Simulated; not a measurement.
**K2MoCl6: reading a single point**

```xyz
9
Lattice="0.0000 4.9754 4.9754 4.9754 0.0000 4.9754 4.9754 4.9754 0.0000" Properties=species:S:1:pos:R:3 pbc="T T T"
Mo    0.0000    0.0000    0.0000
K     2.4877    2.4877    2.4877
K     7.4631    7.4631    7.4631
Cl    2.3758    4.9754    4.9754
Cl    7.5750    4.9754    4.9754
Cl    4.9754    2.3758    4.9754
Cl    4.9754    7.5750    4.9754
Cl    4.9754    4.9754    2.3758
Cl    4.9754    4.9754    7.5750
```

Method: PBE, with U_eff = 1.81 eV on Mo d (all-electron-ortho-atomic projectors), collinear spin; PAW, plane waves to 420 eV, 3×3×3 Γ-centred mesh, fermi-dirac occupations (width 0.071 eV), atoms fixed.

Magnetic state (reached from a saved solution, and it need not be the lowest): Mo1 up.

Task: Describe some of the short contacts.

Result: Mo–Cl at 2.38 Å: least valence density 0.58 e/Å³ and ELF 0.27 there. K–Cl at 3.52 Å: least valence density 0.04 e/Å³ and ELF 0.02 there, so no covalent bond. These are pseudo-fields; inside the PAW spheres they differ from the all-electron ones.

Task: How large are the moments?

Result: Mo1 +1.71 μB of spin moment in Bader basins; net size 2.00 μB a cell.

Task: What is the band gap?

Result: The gap is 0.31 eV, indirect or between spins (the least direct gap found is 0.67 eV). A semilocal functional usually gives too small a gap.

Task: What is the character of the valence top and the conduction bottom?

Result: Within 0.7 eV of the edges, the states project mainly on Mo d (52 %) and Cl p (44 %) below the gap and on Mo d (66 %) and Cl p (31 %) above it.

Task: Is the cell too large or too small?

Result: The pressure is 1.4 GPa (compression positive), so with the atoms held at these fractions the cell would first expand.

Origin: a known structure type with other elements, at an estimated volume, so it need not be a known compound.

Cost: the run behind this (9 atoms in its input) took 1.9 min of wall time on 2 threads (processor not recorded). The program was a development build.
